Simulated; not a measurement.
All numbers below come from an electronic-structure code, DFT PBE, scalar-relativistic, plane waves, PAW. Cutoff 420 eV, Γ-centred meshes of about 0.25 Å⁻¹ or finer for metals and 0.3 Å⁻¹ for insulators (2π included), Gaussian smearing. No spin polarisation.

All energies are static (0 K, no zero-point motion).

Two forms of Cd3Se2 were relaxed alike.

A.

```
Cd Se
1.0
     4.00697    0.00000    0.00000
     0.00000    4.00697    0.00000
     0.00000    0.00000   15.59768
Cd Se
6 4
Direct
  0.50000 0.00000 0.96953
  0.50000 0.00000 0.22596
  0.50000 0.00000 0.59306
  0.00000 0.50000 0.77404
  0.00000 0.50000 0.03047
  0.00000 0.50000 0.40694
  0.50000 0.00000 0.40618
  0.50000 0.00000 0.79139
  0.00000 0.50000 0.59382
  0.00000 0.50000 0.20861
```

B.

```
Cd Se
1.0
     4.09069    0.00000    0.00000
    -2.04534    3.54264    0.00000
     0.00000    0.00000    9.28509
Cd Se
3 2
Direct
  0.00000 0.00000 0.35439
  0.00000 0.00000 0.64562
  0.00000 0.00000 0.00000
  0.66667 0.33333 0.82084
  0.33333 0.66667 0.17916
```

Question: Which form is favoured at zero pressure, and by what margin per atom?

Answer: A is lower, by 14 meV/atom. A has space group P4/nmm (No. 129), 25.0 Å³/atom and no gap on its mesh; B has space group P-3m1 (No. 164), 26.9 Å³/atom and no gap. Counting Se atoms around Cd (those within 1.25 times the shortest such distance or 1.15 times the sum of covalent radii, 1.27 where that leaves under three; a slash parts the counts of unlike sites), A has Cd 1/5/6 and B has Cd 3/6. The denser one is the lower, and pressure would at first widen the difference. In A, Cd on its first site has 1 Se at 2.78 Å and 4 Cd at 2.99 Å; Cd on its second site has 5 Se at 2.81–2.85 Å; around Se on its first site lie 6 Cd at 2.81–2.91 Å; 2 more sites not described. In B, around Cd on a site of symmetry 3m lie 1 Cd at 2.70 Å, 3 Se at 2.87 Å and 1 Cd at 3.29 Å; Cd on a site of symmetry -3m has 6 Se at 2.89 Å and 2 Cd at 3.29 Å; Se has 6 Cd at 2.87–2.89 Å. Both come from trial cells of a structure search, whose lowest cell (P6_3/mmc, 26.6 Å³/atom) lies 17 meV/atom below the lower of the two.

The k mesh leaves some 4 meV/atom of noise in the energy of each metallic cell. The zero gap of P-3m1 may come from the functional, which often closes small gaps, or the cell may be a true semimetal. Cells relaxed within their symmetry can be saddle points. Some structure types and database cells were kept out of the candidates from the start, so a known form may be missing.

Run times: 3 of the runs behind this (PBE cell relaxation; inputs of 5 to 10 atoms) needed 1.9 to 7.8 min of wall time each, on one thread of Arm Neoverse V1. Launch command: `dft run input.yaml --threads 1 --pin off --max-ram 2560MiB --backend cpu --events-out ev --progress --plain --runs-dir out`. The hosts were shared, and the program was a development build.
